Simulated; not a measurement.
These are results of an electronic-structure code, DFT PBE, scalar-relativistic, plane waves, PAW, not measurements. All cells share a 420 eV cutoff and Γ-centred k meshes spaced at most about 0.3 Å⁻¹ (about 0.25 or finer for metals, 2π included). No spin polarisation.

All energies are static (0 K, no zero-point motion).

Two forms of Ag3Sb2 were relaxed alike.

A.

```cif
data_structure
_symmetry_space_group_name_H-M 'C2/m'
_symmetry_Int_Tables_number 12
_cell_length_a 8.8196
_cell_length_b 4.9001
_cell_length_c 5.5554
_cell_angle_alpha 90.000
_cell_angle_beta 92.298
_cell_angle_gamma 90.000
_cell_volume 239.89
loop_
_atom_site_label
_atom_site_type_symbol
_atom_site_symmetry_multiplicity
_atom_site_Wyckoff_symbol
_atom_site_fract_x
_atom_site_fract_y
_atom_site_fract_z
_atom_site_occupancy
Ag1 Ag 4 i 0.60111 0.50000 0.22674 1
Ag2 Ag 2 b 0.00000 0.50000 0.00000 1
Sb1 Sb 4 i 0.72386 0.50000 0.71658 1
```

B.

```cif
data_structure
_symmetry_space_group_name_H-M 'Pnnm'
_symmetry_Int_Tables_number 58
_cell_length_a 6.4499
_cell_length_b 7.3179
_cell_length_c 4.9522
_cell_angle_alpha 90.000
_cell_angle_beta 90.000
_cell_angle_gamma 90.000
_cell_volume 233.74
loop_
_atom_site_label
_atom_site_type_symbol
_atom_site_symmetry_multiplicity
_atom_site_Wyckoff_symbol
_atom_site_fract_x
_atom_site_fract_y
_atom_site_fract_z
_atom_site_occupancy
Ag1 Ag 4 g 0.57526 0.31667 0.00000 1
Ag2 Ag 2 c 0.00000 0.50000 0.00000 1
Sb1 Sb 4 g 0.24179 0.03316 0.00000 1
```

Question: Which form is favoured at zero pressure, and by what margin per atom?

Answer: A is lower, by 83 meV/atom. A has space group C2/m (No. 12), 24.0 Å³/atom and no gap on its mesh; B has space group Pnnm (No. 58), 23.4 Å³/atom and no gap. Counting Sb atoms around Ag (those within 1.25 times the shortest such distance or 1.15 times the sum of covalent radii; a plus sign parts nearer from farther groups; a slash parts the counts of unlike sites), A has Ag 5/2+4 and B has Ag 4. Even the lower one lies +0.09 eV/atom against the reference forms of the elements (uncorrected), so neither is stable at this level. Both come from invented guesses.

Spin–orbit coupling, which can matter for Sb, is left out. Cells relaxed within their symmetry can be saddle points.
